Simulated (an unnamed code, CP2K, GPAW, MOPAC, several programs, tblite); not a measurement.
## Many methods on one cell: CsH (h-MgO type)

CsH in the h-MgO-type structure, relaxed with r2SCAN in the unnamed code, was computed with several methods. It is hexagonal, P6_3/mmc (No. 194); a = 5.339 Å, c = 6.352 Å in the conventional setting, 39.20 Å³ an atom. Around Cs lie 5 H at 3.08–3.18 Å; around H lie 5 Cs at 3.08–3.18 Å. (Calculated; spin-unpolarised; the phase may be known or hypothetical.)

```cif
data_structure
_symmetry_space_group_name_H-M 'P6_3/mmc'
_symmetry_Int_Tables_number 194
_cell_length_a 5.3394
_cell_length_b 5.3394
_cell_length_c 6.3516
_cell_angle_alpha 90.000
_cell_angle_beta 90.000
_cell_angle_gamma 120.000
_cell_volume 156.82
loop_
_atom_site_label
_atom_site_type_symbol
_atom_site_symmetry_multiplicity
_atom_site_Wyckoff_symbol
_atom_site_fract_x
_atom_site_fract_y
_atom_site_fract_z
_atom_site_occupancy
Cs1 Cs 2 c 0.33333 0.66667 0.25000 1
H1 H 2 d 0.66667 0.33333 0.25000 1
```

Gaps and times are for a single point on this cell; volume and bulk modulus come from each method's own relaxation or energy curve at fixed shape, which is too stiff where a cell has free coordinates or axes. Times are rough, from shared hosts (Intel Xeon Platinum 8488C), and each method has its own mesh and cell size. A double dagger marks a value from a curve with shape and coordinates held. GFN1-xTB (tblite): levels, charges or heat of formation failed a check of plausibility, so no values are given. PM6 (MOPAC), PM7 (MOPAC), GFN1-xTB (tblite), GFN2-xTB (tblite) treat a cluster of cells at its zone centre, which samples few k points: where these miss a band edge, the gap comes out too large for that reason alone. Gaps from k meshes are read at a limited set of points (mesh, symmetry points, PBE's band edges), so each method's own least gap may be somewhat smaller. xTB and the PM methods were fitted mostly to molecules, and can miss a solid's gap by electronvolts. Minimal bases can be far off for gaps. PBE/DZVP lies far from plane-wave PBE here, an effect of basis or sampling. GLLB-SC's gap includes the derivative discontinuity. d marks a direct gap, i an indirect one (no mark: not told apart), a dash a value that wasn't computed or didn't pass its checks.

```csv
method,kind,gap (eV),own volume (Å³/atom),bulk modulus (GPa),atoms computed,processor time
PM7 (MOPAC),semi-empirical,8.12,–,–,32,–
PM6 (MOPAC),semi-empirical,5.43,–,–,32,–
light PBE (260 eV and a coarse mesh),light plane-wave,2.93 i,–,–,4,0.84 s
GFN1-xTB (tblite),tight binding,–,–,–,32,–
GFN2-xTB (tblite),tight binding,4.71,–,–,32,–
PBE,semilocal,2.94 i,39.65,7‡,4,2.9 s
r2SCAN,semilocal,3.20 i,39.20,8‡,4,6 s
PBE/SZV (CP2K),small basis,2.43 i,–,–,4,–
GLLB-SC (GPAW),model potential,7.06,–,–,4,–
PBE/DZVP (CP2K),small basis,2.02 i,36.35‡,8‡,4,–
```

Against r2SCAN (3.20 eV) and with closed or daggered gaps left aside, the nearest gap at the points sampled is that of PBE (-0.26 eV) and the farthest that of PM7 (MOPAC) (+4.92 eV). r2SCAN is only a yardstick of convenience: semilocal gaps usually lie below measured ones, which GLLB-SC and hybrids aim to mend.

Volumes against r2SCAN's: PBE +1.1 %.

Runs without a result: PBE/single zeta (GPAW) (single point, out of time).

Spin-orbit coupling is left out.
